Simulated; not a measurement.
A relaxation of cell and atoms of a 10-atom cell of AlBO3 built on β-Ga2O3 (relaxed group Cm) with the program, at the level PBE. The start is a rough guess from atomic radii.

```yaml
crystal:
  lattice:
    - [5.81368776, -1.44274609, 0.0]
    - [5.81368776, 1.44274609, 0.0]
    - [-1.31052029, 0.0, 5.34985303]
  atoms:
    - { symbol: Al, position: [0.6588383, 0.6588383, 0.31473034] }
    - { symbol: B, position: [0.3411617, 0.3411617, 0.68526966] }
    - { symbol: Al, position: [0.0904744, 0.0904744, 0.794786] }
    - { symbol: B, position: [0.9095256, 0.9095256, 0.205214] }
    - { symbol: O, position: [0.49646913, 0.49646913, 0.25666409] }
    - { symbol: O, position: [0.50353087, 0.50353087, 0.74333591] }
    - { symbol: O, position: [0.17337106, 0.17337106, 0.56323016] }
    - { symbol: O, position: [0.82662894, 0.82662894, 0.43676984] }
    - { symbol: O, position: [0.83549502, 0.83549502, 0.89084592] }
    - { symbol: O, position: [0.16450498, 0.16450498, 0.10915408] }
kpoints:
  mp_grid: { grid: [8, 8, 4] }
hamiltonian:
  xc: pbe
scf:
  occupations: { method: fermi_dirac, width: 0.02 }
relax:
  f_tol: 0.005
  cell: {}
```

Of the 40 recorded frames of the trajectory, 15 are shown, each with fractional positions and then forces in eV/Å along x, y and z. Some frames, the last among them, repeat a geometry solved again on a basis re-selected at its cell; pressure is positive in compression.

Step 1: energy 0.0 meV/atom from step 1, largest force component 4.700 eV/Å, pressure -21.68 GPa; a = 5.990 Å, b = 5.990 Å, c = 5.508 Å, α = 103.35°, β = 103.35°, γ = 27.87°
```
Al 0.6588 0.6588 0.3147     0.759   0.000  -0.032
B  0.3412 0.3412 0.6853     0.870   0.000   0.966
Al 0.0905 0.0905 0.7948    -0.537   0.000   0.293
B  0.9095 0.9095 0.2052     0.708   0.000  -0.123
O  0.4965 0.4965 0.2567    -4.700   0.000  -1.354
O  0.5035 0.5035 0.7433    -2.467   0.000  -0.472
O  0.1734 0.1734 0.5632     1.647   0.000   0.654
O  0.8266 0.8266 0.4368     2.590   0.000  -0.965
O  0.8355 0.8355 0.8908     1.224   0.000   1.213
O  0.1645 0.1645 0.1092    -0.093   0.000  -0.180
```

Step 2: energy -177.0 meV/atom from step 1, largest force component 2.061 eV/Å, pressure -10.78 GPa; a = 5.773 Å, b = 5.773 Å, c = 5.431 Å, α = 104.02°, β = 104.02°, γ = 28.22°
```
Al 0.6593 0.6593 0.3174     0.987   0.000  -0.083
B  0.3429 0.3429 0.6926     1.440   0.000   0.919
Al 0.0866 0.0866 0.7928    -0.324   0.000   0.386
B  0.9086 0.9086 0.2008    -0.149   0.000   0.095
O  0.4864 0.4864 0.2464    -2.061   0.000  -0.623
O  0.4946 0.4946 0.7365    -1.804   0.000  -0.158
O  0.1784 0.1784 0.5720     1.223   0.000   0.341
O  0.8363 0.8363 0.4372     0.641   0.000  -1.597
O  0.8410 0.8410 0.8960     0.349   0.000   0.859
O  0.1658 0.1658 0.1083    -0.301   0.000  -0.140
```

Step 3: energy -223.0 meV/atom from step 1, largest force component 2.525 eV/Å, pressure +14.16 GPa; a = 5.584 Å, b = 5.584 Å, c = 5.260 Å, α = 102.55°, β = 102.55°, γ = 28.41°
```
Al 0.6602 0.6602 0.3179     1.016   0.000   0.179
B  0.3538 0.3538 0.7095    -2.525   0.000   1.079
Al 0.0798 0.0798 0.7892     0.852   0.000   0.219
B  0.9057 0.9057 0.1979    -0.304   0.000   0.852
O  0.4775 0.4775 0.2398     1.641   0.000   0.118
O  0.4832 0.4832 0.7324     1.727   0.000  -0.224
O  0.1886 0.1886 0.5838    -0.320   0.000   0.233
O  0.8408 0.8408 0.4151    -1.206   0.000  -0.588
O  0.8475 0.8475 0.9124    -0.543   0.000  -1.497
O  0.1628 0.1628 0.1019    -0.338   0.000  -0.372
```

Step 4: energy -300.8 meV/atom from step 1, largest force component 1.653 eV/Å, pressure +2.40 GPa; a = 5.706 Å, b = 5.706 Å, c = 5.369 Å, α = 104.02°, β = 104.02°, γ = 27.92°
```
Al 0.6653 0.6653 0.3130     1.070   0.000  -0.114
B  0.3494 0.3494 0.7424    -0.380   0.000   1.019
Al 0.0791 0.0791 0.7818     0.130   0.000  -0.042
B  0.9092 0.9092 0.2041    -1.012   0.000   1.653
O  0.4845 0.4845 0.2428     0.645   0.000  -0.096
O  0.4804 0.4804 0.7285    -0.576   0.000   0.045
O  0.1897 0.1897 0.5871     0.474   0.000   0.178
O  0.8373 0.8373 0.3947     0.058   0.000  -1.424
O  0.8453 0.8453 0.9108     0.040   0.000  -0.972
O  0.1599 0.1599 0.0946    -0.450   0.000  -0.246
```

Step 5: energy -354.6 meV/atom from step 1, largest force component 1.076 eV/Å, pressure +1.71 GPa; a = 5.718 Å, b = 5.718 Å, c = 5.465 Å, α = 104.59°, β = 104.59°, γ = 27.98°
```
Al 0.6715 0.6715 0.3072    -0.065   0.000  -0.345
B  0.3473 0.3473 0.7768     0.156   0.000  -0.182
Al 0.0769 0.0769 0.7746    -0.261   0.000  -0.251
B  0.9103 0.9103 0.2163     1.076   0.000  -0.058
O  0.4898 0.4898 0.2454     0.206   0.000   0.030
O  0.4742 0.4742 0.7257    -0.813   0.000   0.130
O  0.1942 0.1942 0.5918     0.604   0.000   0.044
O  0.8356 0.8356 0.3675    -0.653   0.000   0.238
O  0.8439 0.8439 0.9091     0.061   0.000   0.377
O  0.1563 0.1563 0.0856    -0.311   0.000   0.017
```

Step 6: energy -386.6 meV/atom from step 1, largest force component 0.897 eV/Å, pressure -2.53 GPa; a = 5.625 Å, b = 5.625 Å, c = 5.738 Å, α = 106.16°, β = 106.16°, γ = 28.41°
```
Al 0.6738 0.6738 0.2956     0.125   0.000  -0.668
B  0.3403 0.3403 0.7908     0.207   0.000  -0.897
Al 0.0719 0.0719 0.7668    -0.045   0.000   0.208
B  0.9169 0.9169 0.2159    -0.272   0.000   0.205
O  0.4968 0.4968 0.2520    -0.045   0.000   0.049
O  0.4655 0.4655 0.7255    -0.370   0.000   0.198
O  0.2003 0.2003 0.5989     0.146   0.000   0.423
O  0.8385 0.8385 0.3561     0.393   0.000  -0.023
O  0.8437 0.8437 0.9224     0.221   0.000   0.554
O  0.1524 0.1524 0.0759    -0.359   0.000  -0.048
```

Step 7 (rejected): energy -385.3 meV/atom from step 1, largest force component 1.890 eV/Å, pressure +3.43 GPa; a = 5.460 Å, b = 5.460 Å, c = 5.862 Å, α = 107.04°, β = 107.04°, γ = 29.46°
```
Al 0.6737 0.6737 0.2855     0.512   0.000  -0.977
B  0.3346 0.3346 0.7783     0.460   0.000   1.890
Al 0.0690 0.0690 0.7660     0.009   0.000  -0.009
B  0.9196 0.9196 0.2152    -0.178   0.000  -0.869
O  0.4996 0.4996 0.2586     0.273   0.000   0.059
O  0.4605 0.4605 0.7279     0.797   0.000  -0.345
O  0.2052 0.2052 0.6053    -1.272   0.000  -0.347
O  0.8439 0.8439 0.3581    -0.613   0.000   0.642
O  0.8445 0.8445 0.9342     0.157   0.000  -0.399
O  0.1495 0.1495 0.0708    -0.146   0.000   0.356
```

Step 33: energy -474.6 meV/atom from step 1, largest force component 0.005 eV/Å, pressure -0.02 GPa; a = 5.396 Å, b = 5.396 Å, c = 6.789 Å, α = 118.33°, β = 118.33°, γ = 30.49°
```
Al 0.6913 0.6913 0.1902     0.002   0.000  -0.002
B  0.3150 0.3150 0.8266    -0.001   0.000   0.005
Al 0.0104 0.0104 0.7021     0.003   0.000   0.001
B  0.9619 0.9619 0.2298     0.002   0.000  -0.004
O  0.5503 0.5503 0.2747    -0.001   0.000   0.001
O  0.4111 0.4111 0.7234    -0.001   0.000   0.001
O  0.1690 0.1690 0.6777     0.000   0.000   0.001
O  0.8897 0.8897 0.3666    -0.002   0.000   0.000
O  0.8606 0.8606 0.9828     0.000   0.000  -0.001
O  0.1408 0.1408 0.0262    -0.002   0.000  -0.001
```

Step 34: energy -477.1 meV/atom from step 1, largest force component 0.009 eV/Å, pressure +0.41 GPa; a = 5.396 Å, b = 5.396 Å, c = 6.789 Å, α = 118.33°, β = 118.33°, γ = 30.49°
```
Al 0.6913 0.6913 0.1902     0.005   0.000  -0.003
B  0.3150 0.3150 0.8266    -0.007   0.000   0.006
Al 0.0104 0.0104 0.7021     0.002   0.000   0.001
B  0.9619 0.9619 0.2298     0.009   0.000  -0.007
O  0.5503 0.5503 0.2747     0.000   0.000   0.000
O  0.4111 0.4111 0.7234     0.003   0.000  -0.004
O  0.1690 0.1690 0.6777     0.002   0.000  -0.001
O  0.8897 0.8897 0.3666    -0.008   0.000   0.007
O  0.8606 0.8606 0.9828    -0.001   0.000  -0.003
O  0.1408 0.1408 0.0262    -0.004   0.000   0.002
```

Step 35: energy -477.2 meV/atom from step 1, largest force component 0.015 eV/Å, pressure +0.04 GPa; a = 5.400 Å, b = 5.400 Å, c = 6.820 Å, α = 118.57°, β = 118.57°, γ = 30.44°
```
Al 0.6913 0.6913 0.1896     0.013   0.000   0.007
B  0.3150 0.3150 0.8269     0.009   0.000  -0.003
Al 0.0099 0.0099 0.7019    -0.015   0.000  -0.002
B  0.9624 0.9624 0.2302    -0.002   0.000   0.005
O  0.5512 0.5512 0.2754    -0.009   0.000  -0.001
O  0.4102 0.4102 0.7225     0.005   0.000   0.000
O  0.1686 0.1686 0.6787    -0.001   0.000   0.008
O  0.8899 0.8899 0.3660     0.000   0.000  -0.004
O  0.8612 0.8612 0.9832     0.002   0.000  -0.002
O  0.1404 0.1404 0.0257    -0.001   0.000  -0.008
```

Step 36: energy -477.2 meV/atom from step 1, largest force component 0.012 eV/Å, pressure 0.00 GPa; a = 5.401 Å, b = 5.401 Å, c = 6.823 Å, α = 118.61°, β = 118.61°, γ = 30.43°
```
Al 0.6914 0.6914 0.1897    -0.007   0.000  -0.012
B  0.3150 0.3150 0.8269    -0.007   0.000   0.006
Al 0.0097 0.0097 0.7017     0.010   0.000   0.006
B  0.9625 0.9625 0.2303     0.006   0.000  -0.009
O  0.5513 0.5513 0.2754    -0.002   0.000   0.007
O  0.4100 0.4100 0.7223     0.002   0.000  -0.008
O  0.1685 0.1685 0.6790    -0.003   0.000  -0.004
O  0.8900 0.8900 0.3659    -0.002   0.000   0.009
O  0.8613 0.8613 0.9832     0.001   0.000   0.001
O  0.1403 0.1403 0.0256     0.002   0.000   0.006
```

Step 37: energy -477.2 meV/atom from step 1, largest force component 0.004 eV/Å, pressure 0.00 GPa; a = 5.401 Å, b = 5.401 Å, c = 6.823 Å, α = 118.60°, β = 118.60°, γ = 30.44°
```
Al 0.6913 0.6913 0.1896     0.002   0.000   0.004
B  0.3150 0.3150 0.8269     0.000   0.000  -0.002
Al 0.0098 0.0098 0.7018     0.000   0.000  -0.003
B  0.9625 0.9625 0.2303    -0.002   0.000   0.003
O  0.5513 0.5513 0.2755     0.001   0.000  -0.002
O  0.4100 0.4100 0.7223    -0.002   0.000   0.004
O  0.1685 0.1685 0.6789     0.002   0.000   0.002
O  0.8900 0.8900 0.3659     0.000   0.000  -0.002
O  0.8613 0.8613 0.9832     0.001   0.000  -0.001
O  0.1403 0.1403 0.0256    -0.001   0.000  -0.003
```

Step 38: energy -477.3 meV/atom from step 1, largest force component 0.004 eV/Å, pressure 0.00 GPa; a = 5.401 Å, b = 5.401 Å, c = 6.823 Å, α = 118.60°, β = 118.60°, γ = 30.44°
```
Al 0.6913 0.6913 0.1896     0.002   0.000   0.004
B  0.3150 0.3150 0.8269     0.000   0.000  -0.002
Al 0.0098 0.0098 0.7018     0.000   0.000  -0.003
B  0.9625 0.9625 0.2303    -0.002   0.000   0.003
O  0.5513 0.5513 0.2755     0.001   0.000  -0.002
O  0.4100 0.4100 0.7223    -0.001   0.000   0.004
O  0.1685 0.1685 0.6789     0.002   0.000   0.002
O  0.8900 0.8900 0.3659     0.000   0.000  -0.002
O  0.8613 0.8613 0.9832     0.001   0.000  -0.001
O  0.1403 0.1403 0.0256    -0.001   0.000  -0.003
```

Step 39: energy -477.3 meV/atom from step 1, largest force component 0.001 eV/Å, pressure 0.00 GPa; a = 5.401 Å, b = 5.401 Å, c = 6.825 Å, α = 118.62°, β = 118.62°, γ = 30.43°
```
Al 0.6913 0.6913 0.1896     0.000   0.000   0.000
B  0.3150 0.3150 0.8269     0.000   0.000   0.000
Al 0.0097 0.0097 0.7018     0.000   0.000   0.000
B  0.9626 0.9626 0.2304     0.000   0.000   0.000
O  0.5513 0.5513 0.2755    -0.001   0.000   0.000
O  0.4099 0.4099 0.7222     0.000   0.000   0.000
O  0.1685 0.1685 0.6790    -0.001   0.000   0.000
O  0.8900 0.8900 0.3658     0.000   0.000   0.000
O  0.8613 0.8613 0.9832     0.000   0.000   0.000
O  0.1403 0.1403 0.0256     0.000   0.000   0.000
```

Step 40: energy -477.3 meV/atom from step 1, largest force component 0.001 eV/Å, pressure 0.00 GPa; a = 5.401 Å, b = 5.401 Å, c = 6.825 Å, α = 118.62°, β = 118.62°, γ = 30.43°
```
Al 0.6913 0.6913 0.1896     0.000   0.000   0.000
B  0.3150 0.3150 0.8269     0.000   0.000   0.000
Al 0.0097 0.0097 0.7018     0.000   0.000   0.000
B  0.9626 0.9626 0.2304     0.000   0.000   0.000
O  0.5513 0.5513 0.2755    -0.001   0.000   0.000
O  0.4099 0.4099 0.7222     0.000   0.000   0.000
O  0.1685 0.1685 0.6790    -0.001   0.000   0.000
O  0.8900 0.8900 0.3658     0.000   0.000   0.000
O  0.8613 0.8613 0.9832     0.000   0.000   0.000
O  0.1403 0.1403 0.0256     0.000   0.000   0.000
```

The walk took 36 steps, besides SCFs solved again on a fresh basis, and changed the volume by -2.5 %. The last SCF, on a fresh basis, lies 477 meV an atom below the first. At the end: the symmetry is Cm (No. 8, monoclinic); conventional cell a = 10.423 Å, b = 2.835 Å, c = 6.825 Å, β = 119.8°, 8.75 Å³ an atom. Al is surrounded by 4 O at 1.72–1.82 Å; B is surrounded by 4 O at 1.35–1.69 Å; Al is surrounded by 5 O at 1.74–1.99 Å; B is surrounded by 4 O at 1.46–1.64 Å; O is surrounded by 2 B at 1.64 Å and 1 Al at 1.82 Å; O is surrounded by 1 B at 1.48 Å and 2 Al at 1.80 Å; O is surrounded by 1 B at 1.35 Å and 1 Al at 1.74 Å; O is surrounded by 1 B at 1.46 Å and 2 Al at 1.81–1.99 Å (further sites aren't listed).

Run as `dft run input.yaml --threads 4 --pin off --max-ram 6451MiB --backend cpu --events-out ev --progress --plain --runs-dir out`. Wall time 3.2 min on 4 threads of Arm Neoverse V2, with other jobs on the host, load about 0.6 per core; peak host memory 0.48 GiB.

Computed, not measured; no magnetism was allowed, and whether the structure is a known phase isn't checked.
